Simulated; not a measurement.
System: GdB2C2, a cell derived from the structure in space group 127 by a strain and random displacements, 10 atoms in the cell.

The calculation used PBE, plane waves, PAW datasets (earlier set, tuned by hand) in a development build.

Cutoff 820 eV; k-mesh 3×2×2 Γ-centred; Fermi–Dirac smearing of 0.15 eV; starting moments Gd1 -7, Gd2 7 μB; no spin–orbit coupling.

```
Gd B C
1.0
    -0.00586    0.06274    3.50074
     5.17207    0.01117   -0.00855
     0.01117    5.27019    0.09154
Gd B C
2 4 4
Direct
  0.04683 0.22075 0.13413
  0.05144 0.69669 0.63603
  0.55839 0.55600 0.99186
  0.53859 0.85154 0.24379
  0.56169 0.08716 0.75606
  0.54461 0.35068 0.49718
  0.53267 0.36925 0.79786
  0.55005 0.05037 0.47658
  0.51911 0.86482 0.96117
  0.53722 0.56290 0.29440
```

Forces on the other atoms:

| atom | Fx (eV/Å) | Fy (eV/Å) | Fz (eV/Å) |
| --- | --- | --- | --- |
| Gd1 | -0.912 | 0.267 | -0.037 |
| Gd2 | 1.437 | -0.277 | -0.173 |
| B3 | 3.505 | 1.953 | -0.654 |
| B6 | 0.364 | -0.396 | -0.141 |
| C7 | -0.018 | -1.538 | 0.428 |
| C8 | -0.842 | -4.179 | -0.100 |
| C9 | 1.459 | -1.757 | 0.770 |
| C10 | -2.556 | 0.078 | 0.383 |

Question: What forces (eV/Å) act on B5 and B4, and what is the pressure?

Answer: B5: (-3.522, 2.176, -0.533); B4: (1.086, 3.673, 0.057). The pressure is 23.16 GPa.

The stress includes the program's correction for the finite plane-wave basis.

The k-mesh is coarse, so these values belong to this mesh and can lie far from the converged ones. With an open f shell the self-consistent state may not be the lowest one.
